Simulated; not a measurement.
SnS2 in the CdI2-type structure

The computed numbers are results of PBE, scalar-relativistic (no spin polarisation) in a plane-wave PAW code at 420 eV, 8×8×4 k-mesh, Gaussian smearing of 0.05 eV. The datasets are the program's generated set soft_2.

```yaml
crystal:
  lattice:
    - [7.40557, 0.00000, 0.00000]
    - [-1.85139, 3.20671, 0.00000]
    - [0.00000, 0.00000, 6.92914]
  atoms:
    - { symbol: Sn, position: [0.00000, 0.00000, 0.00000] }
    - { symbol: S, position: [0.16667, 0.66667, 0.21330] }
    - { symbol: S, position: [0.33333, 0.33333, 0.78670] }
    - { symbol: Sn, position: [0.50000, 0.00000, 0.00000] }
    - { symbol: S, position: [0.66667, 0.66667, 0.21330] }
    - { symbol: S, position: [0.83333, 0.33333, 0.78670] }
```

The compound is reported in the structure type of the start.

The cell above (space group P-3m1 at a tolerance of 0.05 Å) comes from a relaxation within its symmetry on a finer mesh. All atoms were then moved at random (spread 0.15 Å) and the cell was relaxed without symmetry.

Q: What does it relax into?

A: Nothing lower is found: the energy ends within 0.1 meV/atom of the undisturbed cell, though at a tolerance of 0.05 Å the end reads as C2/m, so the landscape is flat or the relaxation stopped short. The test covers only distortions that fit this cell.

| step (a selection, trial steps included) | E − E(end) (meV/atom) |
| --- | --- |
| 1 | 80.0 |
| 2 | 12.2 |
| 3 | 0.2 |
| 4 | 0.0 |
| 5 | 0.0 |

The structure is built of weakly bound layers, and this functional has no dispersion term, so their spacing and all that hangs on it (volume, the soft elastic constants, low modes, dielectric constants) are poorly given.

Wall times with 6 atoms in the input, where recorded: PBE single point, 14 s; PBE cell relaxation, 3.2 min. They ran on 2 threads of Arm Neoverse V2. Launch command: `dft run input.yaml --threads 2 --pin off --max-ram 2662MiB --backend cpu --events-out ev --progress --plain --runs-dir out`. This isn't a like-for-like benchmark. The hosts were shared with other jobs. The program was a development build.
